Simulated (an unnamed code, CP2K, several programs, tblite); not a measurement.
Energy against volume for YN (rocksalt), at fixed shape and fractional coordinates, computed by several methods (PBE and r2SCAN, where shown, with plane waves in the unnamed code); the cell shown is that of r2SCAN. Space group Fm-3m (No. 225), cubic; conventional cell a = 4.896 Å, 14.67 Å³ an atom. Around Y lie 6 N at 2.45 Å; around N lie 6 Y at 2.45 Å. (Simulation; spin polarisation is off.) Energies count from each curve's lowest point; fits are third-order Birch-Murnaghan.

```
Y N
1.0
     0.00000    2.44805    2.44805
     2.44805    0.00000    2.44805
     2.44805    2.44805    0.00000
Y N
1 1
Direct
  0.00000 0.00000 0.00000
  0.50000 0.50000 0.50000
```

Problem. PBE, on the shape of its own relaxed cell, gives
```
V (Å³/atom)  E (meV/atom)
     13.878         29.50
     14.321          6.99
     14.764          0.00
     15.206          6.33
     15.649         23.92
```
What equilibrium volume and bulk modulus follow?

Solution. V₀ = 14.76 Å³ an atom and B₀ = 160 GPa.

light PBE (260 eV, its own mesh), on the shape of the cell shown:

| V (Å³/atom) | E (meV/atom) |
| --- | --- |
| 13.497 | 87.09 |
| 14.084 | 33.76 |
| 14.671 | 0.00 |
| 15.258 | 1.56 |
| 15.845 | 29.48 |
| 16.432 | 73.40 |

The points scatter about a smooth fit, as a low cutoff and a light mesh can make them, so no fit is quoted.

GFN2-xTB (tblite), on the shape of the cell shown, as a cluster of 64 atoms at the zone centre:
```
V (Å³/atom)  E (meV/atom)
     12.910          0.00
     13.791      44889.15
     14.671      77706.54
     15.551      79547.04
     16.432      79989.49
```
The lowest point is an end point, so the minimum isn't bracketed.

GFN1-xTB (tblite), on the shape of the cell shown, as a cluster of 64 atoms at the zone centre:
```
V (Å³/atom)  E (meV/atom)
     12.910        166.30
     13.791         93.07
     14.671         46.25
     15.551         16.93
     16.432          0.00
```
This method gives a far smaller gap than DFT in a full basis, or none.
The lowest point is an end point, so the minimum isn't bracketed.

Problem. PBE/SZV (CP2K), on the shape of the cell shown, gives
```
V (Å³/atom)  E (meV/atom)
     12.910         66.93
     13.791          0.00
     14.671         10.04
     15.551         74.88
     16.432        178.47
```
This method gives a far smaller gap than DFT in a full basis, or none.
What equilibrium volume and bulk modulus follow?

Solution. V₀ = 14.08 Å³ an atom and B₀ = 198 GPa.

Spin-orbit coupling is left out.

Wall time of the runs, where recorded: PBE single point in the unnamed code (11 runs, 2 atoms), 0.47 to 0.85 s each on 2 threads. They ran on Arm Neoverse N1. Each time covers all that its run computed. The hosts were shared with other jobs. The unnamed code was a development build.
